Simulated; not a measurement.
# One input, then a changed one: Si (diamond type)

First run: DFT, r2SCAN, all-electron LAPW, scalar-relativistic.

Command: `dft run input.yaml --threads 1 --pin off --max-ram 2048MiB --backend cpu --events-out ev --progress --plain --runs-dir out` It took 16 s on 1 thread of AMD EPYC 7R43 64-Core Processor (Zen 3), with other jobs on the host, peak memory 0.4 GiB.

```yaml
crystal:
  lattice:
    - [0.0, 2.0859687493, 2.0859687493]
    - [2.0859687493, 0.0, 2.0859687493]
    - [2.0859687493, 2.0859687493, 0.0]
  atoms:
    - { symbol: Si, position: [-0.125, -0.125, -0.125] }
    - { symbol: Si, position: [0.125, 0.125, 0.125] }
kpoints:
  mp_grid: { grid: [13, 13, 13] }
  band_path:
    path:
      - [0.0, 0.0, 0.0]
      - [0.5, 0.0, 0.5]
      - [0.625, 0.25, 0.625]
      - [0.375, 0.375, 0.75]
      - [0.0, 0.0, 0.0]
      - [0.5, 0.5, 0.5]
      - [0.5, 0.25, 0.75]
      - [0.5, 0.0, 0.5]
    npoints: 8
scf:
  occupations: { method: fermi_dirac, width: 0.08 }
hamiltonian:
  xc: r2scan
  pseudopotentials: { kind: all_electron, lapw: { basis_error: 0.001 } }
output:
  forces: true
  stress: true
  eigenvalues: true
  populations: true
  dos: { projected: true, de: 0.2, e_range: [-14, 8] }
```

The base cell comes from a relaxation on PAW files under the same functional, and the cell shown is scaled from it.

This run: volume at 0.45 of the series' base cell.

It converges in 7 SCF iterations at a pressure of 343.4 GPa.

The input is then changed:

```diff
   populations: true
-  dos: { projected: true, de: 0.2, e_range: [-14, 8] }
+accuracy: medium
+magnetization:
+  spin_polarized: true
```

Q: Predict the outcome of the changed run.

A: It converges in 9 SCF iterations at a pressure of 343.4 GPa, cell moment 0.00 μB.
